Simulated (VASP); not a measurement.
# SbH₃: intrinsic reaction coordinate

SbH₃, molecule in box, 4 atoms in the cell. PBE, intrinsic reaction coordinate; PAW potentials Sb, H (PBE set).

Path: SbH3 inversion.

## Input

INCAR.step1:
```
SYSTEM = SbH3
ALGO     = Normal         ! electronic algorithm
EDIFF    = 1E-7           ! SCF threshold, eV
EDIFFG   = -0.005         ! ionic threshold
ENCUT    = 250            ! plane-wave cutoff, eV
IBRION   = 2              ! ionic algorithm
ISIF     = 2              ! what is computed and relaxed
ISMEAR   = 0              ! smearing method
ISYM     = 0            
LASPH    = .TRUE.         ! aspherical terms in the spheres
LCHARG   = .FALSE.        ! write CHGCAR
LREAL    = .FALSE.        ! projectors in reciprocal space
LWAVE    = .FALSE.        ! write WAVECAR
NELM     = 100            ! most SCF steps
NSW      = 100            ! ionic steps
POTIM    = 0.5            ! step
PREC     = Normal         ! precision mode
SIGMA    = 0.01           ! smearing width, eV
```

INCAR.step2, as INCAR.step1 but for:
```
- EDIFFG = -0.005
- IBRION = 2
- ISIF = 2
- NSW = 100
- POTIM = 0.5
+ IBRION = 5
+ NFREE = 2
+ NSW = 1
+ POTIM = 0.015
```

INCAR.step3, as INCAR.step2 but for:
```
- EDIFF = 1E-7
- IBRION = 5
- NFREE = 2
- NSW = 1
- POTIM = 0.015
+ EDIFF = 1E-8
+ EDIFFG = -0.003
+ IBRION = 44
+ NSW = 300
```

INCAR.step4, as INCAR.step3 but for:
```
- EDIFF = 1E-8
- EDIFFG = -0.003
- IBRION = 44
- NSW = 300
+ EDIFF = 1E-7
+ IBRION = 40
+ IRC_DIRECTION = -1
+ IRC_STOP = 8
+ IRC_VNORM0 = 0.005
+ ISIF = 2
+ NSW = 900
```

INCAR.step5, as INCAR.step4 but for:
```
- IRC_DIRECTION = -1
+ IRC_DIRECTION = 1
```

KPOINTS:
```
k-points
0
Gamma
  1 1 1
```

POSCAR.step1:
```
SbH3
1.0
    9.0000000000      0.0000000000      0.0000000000
    0.0000000000      9.5000000000      0.0000000000
    0.0000000000      0.0000000000      9.0000000000
Sb H
1 3
Direct
    0.4529388889      0.5000000000      0.5805581834
    0.6110096103      0.5000000000      0.4731472722
    0.3739035282      0.6296883519      0.4731472722
    0.3739035282      0.3703116481      0.4731472722
```

POSCAR.step2:
```
SbH3
1.0
    9.0000000000      0.0000000000      0.0000000000
    0.0000000000      9.5000000000      0.0000000000
    0.0000000000      0.0000000000      9.0000000000
Sb H
1 3
Direct
    0.4529388889      0.5000000000      0.5000000000
    0.6411833333      0.5000000000      0.5000000000
    0.3588166667      0.6544442357      0.5000000000
    0.3588166667      0.3455557643      0.5000000000
```

POSCAR.step3:
```
SbH3
1.0
    9.0000000000      0.0000000000      0.0000000000
    0.0000000000      9.5000000000      0.0000000000
    0.0000000000      0.0000000000      9.0000000000
Sb H
1 3
Direct
    0.4529388889      0.5000000000      0.5000000000
    0.6411833333      0.5000000000      0.5000000000
    0.3588166667      0.6544442357      0.5000000000
    0.3588166667      0.3455557643      0.5000000000

    0.0000000921      0.0000000921      0.0143003329
    0.0000070852     -0.0000060730     -0.5762938097
   -0.0000091096     -0.0000030365     -0.5777918282
   -0.0000020243      0.0000020243     -0.5777867673
```

POSCAR.step4:
```
SbH3                                    
   1.00000000000000     
     9.0000000000000000    0.0000000000000000    0.0000000000000000
     0.0000000000000000    9.5000000000000000    0.0000000000000000
     0.0000000000000000    0.0000000000000000    9.0000000000000000
  Sb              H             
     1     3
Direct
     0.4529437098089912    0.5000000000168430    0.4999969009990558
     0.6384427577578426    0.4999999999914690    0.5000010213487076
     0.3601845440153490    0.6521958480407301    0.5000010363124668
     0.3601845440178015    0.3478041519509297    0.5000010340107746
 
 -0.50763834E-04  0.22156285E-05  0.86640195E+00
 -0.23482099E-03  0.15293189E-05 -0.28718342E+00
  0.14475389E-03 -0.26400267E-04 -0.28885394E+00
  0.14083441E-03  0.22661470E-04 -0.28885403E+00
```

Commands (each step's output is kept before the next begins):
```
cat potpaw_PBE.64/Sb/POTCAR potpaw_PBE.64/H/POTCAR > POTCAR
cp INCAR.step1 INCAR
cp POSCAR.step1 POSCAR
mpirun -np 2 vasp_gam > vasp.out
cp INCAR.step2 INCAR
cp POSCAR.step2 POSCAR
mpirun -np 2 vasp_gam > vasp.out
# the block under the positions in POSCAR is the starting axis: the most unstable mode of the Hessian, divided by the root of the mass
cp INCAR.step3 INCAR
cp POSCAR.step3 POSCAR
mpirun -np 2 vasp_gam > vasp.out
# POSCAR is the CONTCAR of the converged dimer run, with its unstable direction
cp INCAR.step4 INCAR
cp POSCAR.step4 POSCAR
mpirun -np 2 vasp_gam > vasp.out
# POSCAR is the CONTCAR of the converged dimer run, with its unstable direction
cp INCAR.step5 INCAR
mpirun -np 2 vasp_gam > vasp.out
```

## Result

- Barrier from the relaxed minimum (eV): 1.950

Energy along the reaction coordinate:

| Coordinate (Å) | Energy from the saddle (eV) |
|---|---|
| -1.727 | -1.950 |
| -1.502 | -1.894 |
| -1.266 | -1.720 |
| -1.094 | -1.523 |
| -0.935 | -1.294 |
| -0.773 | -1.026 |
| -0.582 | -0.687 |
| -0.431 | -0.429 |
| -0.228 | -0.152 |
| -0.023 | -0.004 |
| 0.178 | -0.103 |
| 0.355 | -0.314 |
| 0.510 | -0.561 |
| 0.635 | -0.782 |
| 0.815 | -1.099 |
| 0.951 | -1.319 |
| 1.125 | -1.561 |
| 1.294 | -1.746 |
| 1.540 | -1.911 |
| 1.731 | -1.950 |

VASP 6.6.1 took 1691 s on 2 cores (Intel Xeon Platinum 8375C @ 2.90GHz (Ice Lake)), a shared host.
